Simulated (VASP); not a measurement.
Nb4HCS8O, 15 atoms in the cell. The cell holds a slab with vacuum, 15 atoms: a = 6.700 Å, b = 6.700 Å, c = 15.150 Å, α = 90.00°, β = 90.00°, γ = 120.00°. The cell was built by a generator and needn't be a form met in nature.

* Program: VASP 6.6.1
* Task: single point
* Functional: PBE
* Dispersion: D3(BJ)
* Potentials or basis: VASP PAW PBE potentials, release 64 (Nb_sv, S, C, H, O)
* Cutoff: 520 eV
* k mesh: 3 × 3 × 1
* Occupations: fermi-dirac, width 0.05 eV
* Spin: no spin polarisation
* Dipole correction: no
* Further INCAR settings: LREAL = Auto; ALGO = Fast; EDIFF = 1e-07; NBANDS = 68

Potentials or basis: VASP PAW PBE potentials, release 64 (Nb_sv, S, C, H, O).

The run is started by

```sh
$ cat potpaw_PBE.64/Nb_sv/POTCAR potpaw_PBE.64/S/POTCAR potpaw_PBE.64/C/POTCAR potpaw_PBE.64/H/POTCAR potpaw_PBE.64/O/POTCAR > POTCAR
$ mpirun -np 1 vasp_std > vasp.out
```

Hardware: 1 thread of Intel(R) Xeon(R) 6975P-C (Granite Rapids), on a shared host.

Task: Estimate the wall time of this run.

Result: Wall time 7.2 min on 1 thread of Intel(R) Xeon(R) 6975P-C (Granite Rapids), on a shared host, peak memory 0.74 GiB. Counts: scf iterations 39, k points 5.
